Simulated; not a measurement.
Level of theory: DFT PBE, scalar-relativistic, plane waves, PAW. Cutoff 420 eV, Γ-centred meshes of about 0.25 Å⁻¹ or finer for metals and 0.3 Å⁻¹ for insulators (2π included), Gaussian smearing. These runs have no spin polarisation.

This relaxed Sr4AuN3 cell comes from a structure search over trial cells.

```
Sr Au N
1.0
     4.91238    0.00000    0.00000
     0.00000    4.91238    0.00000
     0.00000    0.00000    8.31649
Sr Au N
4 1 3
Direct
  0.50000 0.00000 0.19702
  0.00000 0.50000 0.80298
  0.00000 0.50000 0.19702
  0.50000 0.00000 0.80298
  0.50000 0.50000 0.50000
  0.50000 0.50000 0.74742
  0.50000 0.50000 0.25258
  0.00000 0.00000 0.00000
```

Wave vectors count in units of this cell's reciprocal vectors.

Question: Is this structure dynamically stable?

Answer: It is unstable on this q mesh. The phonons on a 2×2×1 q mesh of the computed 8-atom cell go imaginary, to 68i cm⁻¹ at q = (-0.50, -0.50, 0.00). (Phonon run: 6×6×4 k mesh, Gaussian smearing of 0.10 eV.) A kick in a repeat of the cell lowered it by 70 meV/atom on a coarse mesh, into C2, which no converged run confirmed. Sr is surrounded by 2 N at 2.50 Å, 2 N at 2.95 Å, 5 Sr at 3.28–3.47 Å and 2 Au at 3.52 Å; Au is surrounded by 2 N at 2.06 Å and 8 Sr at 3.52 Å; N on a site of symmetry 4mm is surrounded by 1 Au at 2.06 Å and 4 Sr at 2.50 Å; N on a site of symmetry 4/mmm is surrounded by 8 Sr at 2.95 Å.

Spin–orbit coupling, which can matter for Au, is left out. Phonons of metals hang on the k mesh and the smearing.

Wall time of the runs, where recorded: PBE cell relaxation (8 atoms), 3.6 min on one thread; PBE phonon run, 18 min on 3 threads. They ran on Intel Xeon at 2.5 GHz (Skylake/Cascade Lake). Launch command of the longer: `dft run input.yaml --threads 3 --pin off --max-ram 7680MiB --backend cpu --events-out ev --progress --plain --runs-dir out`. This isn't a like-for-like benchmark. The hosts were shared with other jobs. The program was a development build.
